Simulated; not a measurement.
## InSb: the change of pressure with volume per atom

Density functional stress and forces at fixed atoms, pressure and stress positive in compression, spin-unpolarised plane waves. The results are calculated, by an electronic-structure code.

Cell of the first row (space group P6_3mc, No. 186):
```
InSb
1.0
      4.4397     0.0000     0.0000
     -2.2199     3.8449     0.0000
      0.0000     0.0000     7.3057
In Sb
2 2
Direct
  0.33333 0.66667 0.00075
  0.66667 0.33333 0.50075
  0.33333 0.66667 0.37425
  0.66667 0.33333 0.87425
```

Settings of every row: periodic directions 3; functional r2SCAN; spin orbit yes; potentials PAW; wave cutoff 500 eV; k mesh 6x6x4; smearing width 0.02 eV.

Limits: the cell comes from a prototype or a list of computed structures and needn't be the stable phase.

| row | volume per atom (Å³) | pressure (GPa) |
| --- | --- | --- |
| 1 | 31.178 | 7.02 |
| 2 | 32.162 | 4.84 |
| 3 | 33.167 | 2.96 |
| 4 | 34.193 | 1.38 |
| 5 | 35.239 | 0.02 |
| 6 | 36.307 | -1.18 |
| 7 | 37.396 | -2.21 |
| 8 | 38.507 | -3.08 |
| 9 | 39.64 | ? |

Question: what pressure should row 9 give?

Worked fit of pressure. Take u = (V_r/V)^(2/3) − 1 with V_r = 34.716 Å³ an atom, which is twice the finite (Eulerian) strain; such expansions in the strain, on which the Birch-Murnaghan equation of state is built, carry the rest volume and the bulk modulus. The shown rows have u = 0.07429, 0.05226, 0.0309, 0.01017, -0.00992, -0.02943, -0.04837, -0.06676. Least squares give pressure = 0.661 + 68.1 × u + 205.8 × u² + 398 × u³ GPa; a parabola predicts inner rows, each left out in turn, worse (root mean square 0.038 against 0.016 GPa). The rows lie off it by 0.00, 0.00, -0.01, 0.00, 0.01, 0.00, -0.01, 0.01. The pressure vanishes at u = -0.0100, or V = 35.24 Å³ an atom, and there the bulk modulus with atoms relaxed is B = −V dP/dV = (2/3)(1 + u) dP/du = 42.3 GPa. The withheld row has u = -0.08463, so the fit gives 0.661 + 68.1 × (-0.08463) + 205.8 × (-0.08463)² + 398 × (-0.08463)³ = -3.87 GPa.

The calculation gave -3.81 GPa. The fit lies 0.06 GPa (1.6 % of the value, 0.55 % of the column's range) below it; its largest miss of a shown row is 0.01 GPa. This row lies beyond the range of the fit.

Run times: 9 timed runs behind this (inputs of 4 atoms) took 8 to 32 s of wall time each (median 27 s), on one NVIDIA H100 GPU, with 2 threads of AMD EPYC 7R13 (Zen 3). The hosts were shared, and the program was a development build.
